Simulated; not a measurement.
The elements of this relaxed trial crystal are hidden behind letters.

```
lattice vectors (Å)
   4.3982    0.0000    0.0000
   0.0000    4.3982    0.0000
   0.0000    0.0000   18.6314
fractional positions
X 0.0000 0.0000 0.0000
Z 0.0000 0.0000 0.6666
Z 0.5000 0.5000 0.8330
Z 0.5000 0.5000 0.1670
Z 0.0000 0.0000 0.3334
Z 0.5000 0.5000 0.5000
Q 0.5000 0.0000 0.7498
Q 0.0000 0.5000 0.9165
Q 0.5000 0.0000 0.0835
Q 0.0000 0.5000 0.2502
Q 0.5000 0.0000 0.4167
Q 0.0000 0.5000 0.5833
```

Level of theory: DFT PBE, scalar-relativistic, plane waves, PAW. The final run on the 12-atom cell used 420 eV, a Γ-centred 8×8×2 mesh, 0.10 eV smearing and no spin polarisation.

* Space group: P-4m2 (No. 115)
* Conventional cell: a = 4.398 Å, c = 18.631 Å
* Volume per atom: 30.03 Å³
* Density: 5.10 g/cm³
* Energy over the elements: −0.17 eV/atom
* Gap on the 8×8×2 mesh of the 12-atom cell: 0 eV (the bands meet within 0.015 eV)

Energies are uncorrected and count from the elements' standard states at the same level.

Question: X is a p-block element of period 3, Z is a p-block element of period 4 and Q is a p-block element of period 5. Which elements are they?

Answer: X = Al, Z = Ga, Q = Sb, so the formula is AlGa5Sb6. Density times volume gives a mean mass of 5.10 × 30.03/1.6605 = 92.2 u per atom, and this set has 92.2 u. Around Al lie 4 Sb at 2.69 Å; Ga on a site of symmetry 2mm has 4 Sb at 2.69 Å; around Sb on its first site lie 4 Ga at 2.69 Å; 4 more sites not described. Other sets within the hints have nearly the same mass, so mass alone doesn't settle it; this one was computed.

These runs have no spin–orbit coupling, which can matter for Sb. The zero gap may come from the functional, which often closes small gaps. A later test with randomly moved atoms came back to the same energy, though modes that don't fit the test's cell weren't probed.

Wall times with 12 atoms in the input, where recorded: PBE single point, 2 s; PBE cell relaxation, 26 s. They ran on 4 threads of Intel Xeon 6975P-C (Granite Rapids). Launch command: `dft run input.yaml --threads 4 --pin off --max-ram 8192MiB --backend cpu --events-out ev --progress --plain --runs-dir out`. The times give a sense of scale, and aren't a controlled comparison. The hosts were shared with other jobs. The program was a development build.
